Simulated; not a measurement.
# Relaxing iron (fcc)

Computed with an electronic-structure code, DFT, PBE, plane waves (420 eV) with PAW, scalar-relativistic.

k-point mesh 15×15×15, Fermi-Dirac smearing 0.1 eV, no spin polarisation. Cell and atoms relax.

Starting structure:

```
Fe
1.0
     0.00000    1.80578    1.80578
     1.80578    0.00000    1.80578
     1.80578    1.80578    0.00000
Fe
1
Cartesian
  0.0000 0.0000 0.0000
```

Q: What cell does the relaxation end in?

A: Fm-3m with a = 3.451 Å; 10.28 Å³ per atom against 11.78 at the start (-12.7 %).

Q: How much energy does the relaxation gain?

A: 150.1 meV per atom.

Spin polarisation is off here; a magnetic state may lie lower.

Cost: the PBE relaxation behind this took 12 s of wall time on one thread (processor not recorded). The program was a development build.
